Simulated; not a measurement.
ScCl:

```
Sc Cl
1.0
     3.27287    0.00000    0.00000
     0.00000    3.27287    0.00000
     0.00000    0.00000    4.73499
Sc Cl
1 1
Cartesian
  0.0000 0.0000 0.0000
  1.6364 1.6364 2.3675
```

The cell was built by a generator and needn't be a form met in nature.

```yaml
Program: an electronic-structure code
Task: single point
Functional: PBE
Potentials_or_basis: all-electron LAPW, scalar-relativistic
Cutoff: 165 eV (chosen from the basis error)
Basis_error_allowed: 0.001 eV/atom
k_mesh: 8 × 8 × 6
Occupations: fermi-dirac, width 0.05 eV
Spin: no spin polarisation
```

On this cell: pressure -5.9 GPa; largest force under 0.003 eV/Å; band gap on the k mesh none (metal or under the smearing width).

The same run follows on a disturbed copy (atoms moved at random, drawn with an rms of 0.05 Å):

```
Sc Cl
1.0
     3.27287    0.00000    0.00000
     0.00000    3.27287    0.00000
     0.00000    0.00000    4.73499
Sc Cl
1 1
Cartesian
  0.0296 0.0488 0.0381
  1.6085 1.6020 2.3295
```

Question: What does the disturbed cell give?

Answer: The energy (extrapolated to zero smearing) moves by -5.3 meV/atom; pressure -5.8 GPa; largest force 0.170 eV/Å; band gap on the k mesh none (metal or under the smearing width).

Forces on the atoms (eV/Å):
```
Sc   0.067  0.096  0.123
Cl  -0.067 -0.096 -0.123
```

Stress tensor (GPa, compression positive):
```
-4.43  0.01  0.00
 0.01 -4.38  0.01
 0.00  0.01 -8.69
```

The energy falls, though the first cell shows no forces: that form is unstable against this distortion, unless noise or another electronic state is at work.

The runs don't all hold the same shells in valence.

Of two timed runs behind this (PBE single point; inputs of 2 atoms), the shorter needed 7.4 s of wall time and the longer 35 s, on one thread of Arm Neoverse V2. Launch command: `dft run input.yaml --threads 1 --pin off --max-ram 3072MiB --backend cpu --events-out ev --progress --plain --runs-dir out`. The hosts were shared, and the program was a development build.
